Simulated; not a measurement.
# Relaxing antimony (hcp)

Level of theory: DFT, PBE, plane waves (420 eV) with PAW, scalar-relativistic.

k-point mesh 11×11×6, Fermi-Dirac smearing 0.1 eV, no spin polarisation. Cell and atoms relax.

Starting structure:

```
CELL_PARAMETERS angstrom
3.37496 0.00000 0.00000
-1.68748 2.92280 0.00000
0.00000 0.00000 5.51131
ATOMIC_POSITIONS crystal
Sb 0.33333 0.66667 0.25000
Sb 0.66667 0.33333 0.75000
```

Question: What cell does the relaxation end in?

Answer: P6_3/mmc with a = 3.369 Å, c = 5.578 Å (c/a = 1.656); 27.41 Å³ per atom against 27.18 at the start (0.8 %).

Question: How much energy does the relaxation gain?

Answer: 1.0 meV per atom.

Timing: the PBE relaxation behind this (2 atoms in its input) took 18 s of wall time on one thread of Intel Xeon Platinum 8259CL (Skylake/Cascade Lake). The host was shared, and the program was a development build.
